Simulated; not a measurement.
Zr2Br: competing structures

Level of theory: DFT PBE, scalar-relativistic, plane waves, PAW. Settings: cutoff 420 eV, Γ-centred meshes spaced at most about 0.3 Å⁻¹, and about 0.25 Å⁻¹ or finer for metals (2π included), Gaussian smearing. Spin is collinear in cells that carry moments; the others ran without spin or lost their moments.

Formation energies are uncorrected and refer to the elements' standard structures at the same level. The references include crystalline Br.

Temperature and zero-point effects are left out. The comparison covers the computed candidates alone. In P-4m2, P4/mmm, Fm-3m an odd number of electrons in the primitive cell allows no gap without spin; a larger cell or a magnetic state could open one. A magnetic state wasn't ruled out in cells without spin, among them P-4m2, P4/mmm, Fm-3m. The reference form of Br is held partly by dispersion forces, which this level lacks. Another magnetic order may lie lower.

Invented guesses were relaxed alike, and ends that match in structure, energy and magnetic state were merged. ΔE counts from the first row. Coordination counts Br atoms around Zr (those within 1.25 times the shortest such distance or 1.15 times the sum of covalent radii). The ends were matched against large subsets of the Crystallography Open Database and the Materials Project, so a missing match doesn't prove that a structure is unreported.

```json
{"#": "1", "reached from": "HoSb2 type (C222), changed on relaxing", "type and space group": "P-4m2 (No. 115)", "atoms": "3", "Å³/atom": "24.8", "coordination": "Zr 2", "ΔE (meV/atom)": "0", "gap on mesh (eV)": "0.00", "moments": "none", "in databases": "no match"}
{"#": "2", "reached from": "Ga2Cu type (P4/mmm)", "type and space group": "P4/mmm (No. 123)", "atoms": "3", "Å³/atom": "22.6", "coordination": "Zr 4", "ΔE (meV/atom)": "647", "gap on mesh (eV)": "0.00", "moments": "none", "in databases": "no match"}
{"#": "3", "reached from": "Ca2Pb type (Fm-3m)", "type and space group": "anti-fluorite, Fm-3m (No. 225)", "atoms": "3", "Å³/atom": "22.8", "coordination": "Zr 4", "ΔE (meV/atom)": "682", "gap on mesh (eV)": "0.00", "moments": "none", "in databases": "no match"}
{"#": "4", "reached from": "CeHg2 type (P6/mmm)", "type and space group": "P6/mmm (No. 191)", "atoms": "3", "Å³/atom": "23.5", "coordination": "Zr 6", "ΔE (meV/atom)": "975", "gap on mesh (eV)": "0.00", "moments": "parallel, 0.4 μB", "in databases": "no match"}
```

The lowest: Space group P-4m2 (No. 115), tetragonal, a = 3.318 Å, c = 6.753 Å. Zr has 2 Br at 2.89 Å, 4 Zr at 3.09 Å and 4 Zr at 3.32 Å; around Br lie 4 Zr at 2.89 Å and 4 Br at 3.32 Å. Its energy over the elements is −0.40 eV/atom. Whether it is stable depends on the other phases of the system, which aren't compared here. An observed structure of this formula, if there is one, may be missing.

```
Zr Br
1.0
     3.31841    0.00000    0.00000
     0.00000    3.31841    0.00000
     0.00000    0.00000    6.75256
Zr Br
2 1
Cartesian
  0.0000 1.6592 2.3720
  1.6592 0.0000 4.3806
  0.0000 0.0000 0.0000
```

The second: Space group P4/mmm (No. 123), tetragonal, a = 3.255 Å, c = 6.405 Å. Zr is surrounded by 1 Zr at 2.86 Å, 4 Br at 2.90 Å, 4 Zr at 3.26 Å and 1 Zr at 3.54 Å; Br has 8 Zr at 2.90 Å and 4 Br at 3.26 Å. Counting Br atoms around Zr, the first has Zr 2 and the second has Zr 4. Cells relaxed within their symmetry can be saddle points.

```
Zr Br
1.0
     3.25518    0.00000    0.00000
     0.00000    3.25518    0.00000
     0.00000    0.00000    6.40499
Zr Br
2 1
Direct
  0.50000 0.50000 0.27665
  0.50000 0.50000 0.72335
  0.00000 0.00000 0.00000
```

Some structure types and database cells were kept out of the candidates from the start, so a known form may be missing.
